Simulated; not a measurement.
Input

```yaml
crystal:
  lattice:
    - [-1.8041363906, 1.482580948, 1.3223251037]
    - [1.482580948, -1.8041363906, 1.3223251037]
    - [3.3441670441, 3.3441670441, -1.9112544859]
  atoms:
    - { symbol: Re, position: [0.9583993336, 0.0416006664, 0.0] }
    - { symbol: Re, position: [0.7916006664, 0.2083993336, 0.5] }
hamiltonian:
  xc: r2scan
  pseudopotentials:
    kind: paw
    paw:
      Re: "pseudopotentials/Re.paw"
basis:
  ecutwfc: 500
  fft_grid_basis: typed
kpoints:
  mp_grid: { grid: [17, 17, 8], shift: [0, 0, 0] }
magnetization:
  spin_polarized: false
scf:
  occupations: { method: fermi_dirac, width: 0.1 }
  lower_state_search: "off"
output:
  stress: true
```

Terminal output

```
Engine: dft, x86_64-unknown-linux-gnu
Pseudopotentials: kind: paw
Pseudopotential: Re, paw, valence charge 15, recommended cutoff 500 eV (meta_gga) 
Functional definition: r2SCAN
  parameter k0 = 0.174
  parameter k1 = 0.065
  parameter a1 = 4.9479
  exchange = r2scan_x(k0 = k0, k1 = k1, a1 = a1)
  correlation = r2scan_c
Crystal: 2 atoms, lattice volume = 27.048 Å³
Basis set: ecut = 500 eV, 687 PW (Γ), exchange–correlation on 80×80×160 points (64 copies of the dense FFT grid, shifted against one another)
Bands: 19, of which v1, the nominal top of the filled ones, is band 15 counted from 1 (14 counted from 0)
Symmetry: 4 space group operations
Space group: C2/c (ITA 15), of the structure as read, at distance tolerance 3.0e-5 Å
k-points: 621 of 2312
Non-local potential: Re, projectors of the file, l = 0: 3, l = 1: 2, l = 2: 2, l = 3: 1
PAW form: soft (Blöchl's): semilocal exchange-correlation on the pseudo side does not see the compensation charge
PAW frozen core: Re, regenerated for the run's functional (the file was generated under x = pbe(κ = 0.804, μ = 0.2195149727645171), c = pbe(β = 0.06672455060314922))
PAW one-centre angular grid: Re, 590 points (default); XC on 160 Gauss nodes
Initial density: superposition of atomic densities (neutral atoms: chi_scale 0, normalization atom), corrected by the library's trained network
Initial wavefunctions: pseudopotential atomic-orbital guess
Functional: x = r2scan, c = r2scan; τ floored in thin density (d = 2e-4 eV/Å³)
SCF iter   1: F=-21761.380287 eV  HF=-21761.328447 eV  |F-HF|=5.18e-2  |Δ(HF+E_count)|=         —  Δρ=1.01e-2  dr2=1.28e-2  dr2_τ=2.22e-1  ethr=1.77e-3  ⟨swp⟩=5.5  Hψ=59700  notcnv=0
SCF iter   2: F=-21761.383952 eV  HF=-21761.381846 eV  |F-HF|=2.11e-3  |Δ(HF+E_count)|=   5.34e-2  Δρ=6.06e-3  dr2=4.17e-3  dr2_τ=5.37e-4  ethr=4.25e-5  ⟨swp⟩=2.0  Hψ=24484  notcnv=0
SCF iter   3: F=-21761.384991 eV  HF=-21761.384975 eV  |F-HF|=1.64e-5  |Δ(HF+E_count)|=   3.13e-3  Δρ=5.98e-4  dr2=5.92e-5  dr2_τ=2.07e-5  ethr=1.39e-5  ⟨swp⟩=3.0  Hψ=24232  notcnv=0
SCF iter   4: F=-21761.385006 eV  HF=-21761.385003 eV  |F-HF|=2.85e-6  |Δ(HF+E_count)|=   2.82e-5  Δρ=1.66e-4  dr2=1.83e-6  dr2_τ=1.14e-6  ethr=1.97e-7  ⟨swp⟩=2.0  Hψ=19778  notcnv=0
SCF iter   5: F=-21761.385006 eV  HF=-21761.385006 eV  |F-HF|=6.07e-8  |Δ(HF+E_count)|=   3.15e-6  Δρ=2.53e-5  dr2=1.34e-7  dr2_τ=5.47e-8  ethr=6.11e-9  ⟨swp⟩=3.0  Hψ=22464  notcnv=0
SCF iter   6: F=-21761.385006 eV  HF=-21761.385006 eV  |F-HF|=3.52e-9  |Δ(HF+E_count)|=   3.04e-8  Δρ=5.27e-6  dr2=2.19e-9  dr2_τ=1.54e-9  ethr=3.33e-10  ⟨swp⟩=4.1  Hψ=37657  notcnv=0
SCF 1 converged in 6 iterations: F = -21761.385006 eV  dr2 = 2.19e-9
SCF converged after 6 iterations
Free energy (F): -21761.385006 eV
Harris-Foulkes:  -21761.385006 eV  (|F-HF|=3.52e-9)
Internal energy: -21761.337992 eV  (E = F + TS)
E sigma→0 (E₀):  -21761.361499 eV
Entropy (-TS):   -0.047014 eV (-23.507 meV/atom)
Fermi energy:    26.250501 eV
--- Per-component energies (eV) ---
  E_band       = -104.902254
  E_kinetic    = 1095.883957
  E_local      = -1377.576344  (includes V_loc(G=0)·N_el)
  E_nonlocal   = 98.475323
  E_hartree    = 507.434571
  E_xc         = -778.064722
  E_vxc        = -687.405536  (∫ρ·V_xc dr)
  E_paw        = -17379.090583  (= ΣΔE_a)
  E_vpaw       = -285.046028  (= ΣTr[D̂ρ^β])
  E_aug_tail   = -0.000072  (compensation charges beyond the density's cutoff)
  E_vtau       = 35.898119  (kinetic-family band-sum trace: ∫τ·v_τ [+ j·A + Jᵃ·Aᵃ] dr)
  E_ewald      = -3927.458382
  E_core_change = -0.941741  (= ΣΔE_core)
  E_smearing   = -0.047014  (= −TS)
  E_closure    = 0.000000  (closes the sum)
  Σ components = -21761.385006   (vs F -21761.385006, Δ=0.00e0)
--- Stress (GPa, compression-positive) ---
       38.941112       0.003960       0.028120
        0.003960      38.941112       0.028120
        0.028120       0.028120      38.761527
  P = ⅓ Tr σ = 38.8813 GPa (388.813 kbar)
```

Command:

```sh
dft run input.yaml --threads 1 --pin off --max-ram 3584MiB --backend cpu --events-out ev --progress --plain --runs-dir out
```

On 1 thread of Intel(R) Xeon(R) Platinum 8259CL CPU @ 2.50GHz (Skylake/Cascade Lake) (shared host) this took about 42 s of wall time and 41 s of CPU time.
